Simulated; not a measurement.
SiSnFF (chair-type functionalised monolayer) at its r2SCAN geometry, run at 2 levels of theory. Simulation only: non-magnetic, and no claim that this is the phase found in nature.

The HSE06+SOC input:
```yaml
crystal:
  lattice:
    - [4.4159577787, 0.0, 0.0]
    - [-2.2079788894, 3.8243316184, 0.0]
    - [0.0, 0.0, 32.005066664]
  atoms:
    - { symbol: Si, position: [0.3333333333, 0.6666666667, 0.322986325] }
    - { symbol: Sn, position: [0.6666666667, 0.3333333333, 0.3021936282] }
    - { symbol: F, position: [0.3333333333, 0.6666666667, 0.3735791627] }
    - { symbol: F, position: [0.6666666667, 0.3333333333, 0.2421256607] }
  periodic: [true, true, false]
kpoints:
  mp_grid: { grid: [6, 6, 1] }
  band_path:
    path: [[0.0, 0.0, 0.0], [0.5, 0.0, 0.0], [0.3333333333, 0.3333333333, 0.0]]
    npoints: 1
hamiltonian:
  xc: hse06
scf:
  occupations: { method: fermi_dirac, width: 0.02 }
  n_extra_bands: 10
magnetization:
  noncollinear: true
  spin_orbit: true
output:
  eigenvalues: true
```

Main results, then, where recorded, the levels near the gap in eV from the Fermi energy (columns number the bands from 0), one row a point of the path (Γ, M, K):
```
Crystal: 4 atoms, lattice volume = 540.504 Å³
Symmetry: 6 space group operations + 6 with time reversal
Magnetic group: BNS 156.50 (UNI 1280)
```
```
Basis set: ecut = 420 eV, 10661 PW (Γ)
k-points: 7 of 36 (time reversal used)
SCF 1 stopped early in 8 iterations: F = -8279.081574 eV  dr2 = 2.78e-6
Exchange kernel: α = 0.2500, screened, ω = 0.2079 Å⁻¹, Wigner–Seitz truncation, v(0) = 1046.9010 eV·Å³, q-mesh 6×6×1
SCF 2 stopped early in 6 iterations: F = -8279.017419 eV  dr2 = 3.08e-6
hybrid outer 1: dexx = +1.252e-2 eV, tail = 3.88e-5 eV
SCF 3 converged in 5 iterations: F = -8279.017453 eV  dr2 = 2.15e-8
hybrid outer 2: dexx = +5.192e-7 eV, tail = 5.85e-8 eV, Δε = 2.31e-3 eV
Free energy (F): -8279.017453 eV
Fermi energy:    -6.537241 eV
```
```tsv
band_22	band_23	band_24	band_25	band_26	band_27	band_28	band_29	band_30	band_31	band_32	band_33	band_34	band_35	band_36	band_37
-5.697	-5.697	-5.015	-5.015	-4.953	-4.953	-0.740	-0.740	-0.500	-0.500	0.500	0.500	2.306	2.306	3.678	3.678
-6.468	-6.468	-5.066	-5.066	-5.002	-5.002	-4.565	-4.565	-1.800	-1.800	1.620	1.620	3.778	3.778	4.784	4.784
-6.571	-6.497	-5.279	-5.203	-4.798	-4.769	-4.752	-4.738	-3.075	-2.935	4.414	4.438	4.467	4.468	5.192	5.215
```

HSE06+SOC gives a direct gap of 1.00 eV at Γ.

Hartree-Fock. Against the first input these blocks differ (the band path and keys that only write files left aside):
```yaml
hamiltonian:
  xc: hf
scf:
  occupations: { method: fixed }
  n_extra_bands: 5
output:
  forces: true
  stress: true
  eigenvalues: true
```
(magnetization left out)

```
Basis set: ecut = 420 eV, 10661 PW (Γ)
k-points: 7 of 36 (time reversal used)
SCF 1 stopped early in 6 iterations: F = -8172.323394 eV  dr2 = 4.59e-6
Exchange kernel: α = 1.0000, full range, Wigner–Seitz truncation, v(0) = 24731.1583 eV·Å³, q-mesh 6×6×1
SCF 2 stopped early in 7 iterations: F = -8188.545201 eV  dr2 = 2.25e-4
hybrid outer 1: dexx = +9.874e-1 eV, tail = 8.70e-3 eV
SCF 3 converged in 10 iterations: F = -8188.548975 eV  dr2 = 1.10e-11
hybrid outer 2: dexx = +7.454e-4 eV, tail = 7.48e-5 eV, Δε = 6.71e-2 eV, ΔF = 3.55e-1 eV/Å
SCF 4 converged in 7 iterations: F = -8188.548904 eV  dr2 = 1.08e-10
hybrid outer 3: dexx = +1.574e-5 eV, tail = 1.34e-6 eV, Δε = 5.67e-3 eV, ΔF = 9.90e-3 eV/Å
SCF 5 converged in 5 iterations: F = -8188.548902 eV  dr2 = 9.82e-11
hybrid outer 4: dexx = +3.210e-7 eV, tail = 3.78e-8 eV, Δε = 4.65e-4 eV, ΔF = 2.50e-3 eV/Å
SCF 6 converged in 4 iterations: F = -8188.548902 eV  dr2 = 2.90e-11
hybrid outer 5: dexx = +9.245e-9 eV, tail = 1.03e-9 eV, Δε = 1.09e-4 eV, ΔF = 4.20e-4 eV/Å
Free energy (F): -8188.548902 eV
Fermi energy:    -9.452243 eV
--- Forces (eV/Å), atoms counted from 1 ---
  atom   1  Si      0.00000      0.00000      0.75833
  atom   2  Sn      0.00000      0.00000    -0.74360
  atom   3  F       0.00000      0.00000    -0.68897
  atom   4  F       0.00000      0.00000      0.67415
--- 2D stress c σ (N/m, compression-positive) ---
        0.146082       0.000000       0.000000
        0.000000       0.146082       0.000000
        0.000000       0.000000       0.000000
  P = ½ c Tr σ = 0.1461 N/m
```
```tsv
band_11	band_12	band_13	band_14	band_15	band_16	band_17	band_18
-7.913	-7.913	-7.746	0.000	0.000	6.436	8.581	8.868
-8.479	-7.964	-7.268	-5.958	-1.536	7.465	10.431	10.993
-8.446	-8.066	-7.070	-6.125	-3.170	10.912	11.160	11.854
```

The Hartree-Fock gap is direct at Γ: 6.44 eV. The mean stress, +0.1 N/m, is small, and the program warns that its thresholds are loose for a hybrid's stress.

Totals of different functionals, or with and without spin-orbit coupling, can't be compared.

Only the levels marked +SOC include spin-orbit coupling.

The meshes of the hybrids are coarse, so their gaps aren't converged to the digits shown.

Run times: 5 timed runs behind this (inputs of 4 atoms) took 2.6 s to 7.1 min of wall time each (median 21 s), on 4 threads of AMD EPYC 9R45 (Zen 5). Among them: r2SCAN relaxation, 21 s. Launch command: `dft run input.yaml --threads 4 --pin off --max-ram 5529MiB --backend cpu --events-out ev --progress --plain --runs-dir out`. The hosts were shared with other jobs. The program was a development build.
